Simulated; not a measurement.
Equation of state of vanadium, simple cubic

These are results of an electronic-structure code, DFT, RPBE, plane waves (420 eV) with PAW, scalar-relativistic, not measurements. The PAW files were generated under PBE, with cores re-solved for the functional.

The cell is scaled uniformly from the relaxed one, with fractional coordinates and shape fixed. Energies are extrapolated to zero smearing, pressures are those at the given smearing. Magnetic state: spin not included.

```csv
V (Å³/atom),E − E₀ (meV/atom),P (GPa)
13.265,105.0,21.04
13.868,43.9,12.83
14.471,10.6,6.08
15.074,0.0,0.51
15.677,8.2,-4.10
16.280,32.0,-7.92
16.883,68.7,-11.09
```

Fit a third-order Birch-Murnaghan equation.

V₀ = 15.09 Å³/atom, B₀ = 124 GPa, B₀′ = 3.8.

Timing: 7 timed runs behind this (RPBE equation of state) took 0.83 to 1.1 s of wall time each (median 0.85 s), on 2 threads (processor not recorded). The program was a development build.
